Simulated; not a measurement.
SiP₂ under pressure: a rough estimate

Method: DFT PBE, scalar-relativistic, plane waves, PAW. Each cell gets a short relaxation within its symmetry: 420 eV, a coarse mesh through Γ, smearing of 0.2 eV, at most 16 steps to 0.08 eV/Å and 0.8 GPa. No spin polarisation. Energies are free energies per atom, good to about 0.1 eV/atom between metallic cells, end volumes are rough, and groups of ends are read at 0.1 Å.

Two ends of a structure screen for SiP₂. The first is the lowest, with the structure into which a cell as deposited in COD relaxes. Coordination counts P atoms around Si (those within 1.25 times the shortest such distance or 1.15 times the sum of covalent radii; a plus sign parts nearer from farther groups).

```csv
structure,space group,conventional cell,coordination,V (Å³/atom),ΔE (eV/atom)
pyrite type,Pa-3 (No. 205),a = 5.748 Å,Si 6,15.8,0.00
Ni2In type,P6_3/mmc (No. 194),"a = 4.234 Å, c = 5.472 Å",Si 3+8,14.2,0.67
```

Task: At roughly what pressure does the Ni2In type overtake the pyrite type in enthalpy, if compression is neglected?

Result: With H = E + PV and fixed volumes, the enthalpies cross at P = ΔE/ΔV = 0.67 eV / (15.8 − 14.2) Å³ = 0.4188 eV/Å³, and with 1 eV/Å³ = 160.2 GPa that is about 67 GPa. An error of 0.10 eV/atom in ΔE would move it by 10 GPa. Both forms shrink under load, the more open one usually more, so the true crossing tends to lie higher. By the same rule 1 other dense end of the screen crosses at a like or lower pressure, so this needn't be the first transition.

The dense cell is held by its symmetry and can be a saddle point at zero pressure. Some candidate types were left out of the draw beforehand, so a known form may be missing.

Of two of the runs behind this (PBE cell relaxation; inputs of 6 to 12 atoms), the shorter needed 12 s of wall time and the longer 16 s, on one thread of Intel Xeon at 2.5 GHz (Skylake/Cascade Lake). Launch command: `dft run input.yaml --threads 1 --pin off --max-ram 2560MiB --backend cpu --events-out ev --progress --plain --runs-dir out`. The hosts were shared, so the times are rough. The program was a development build.
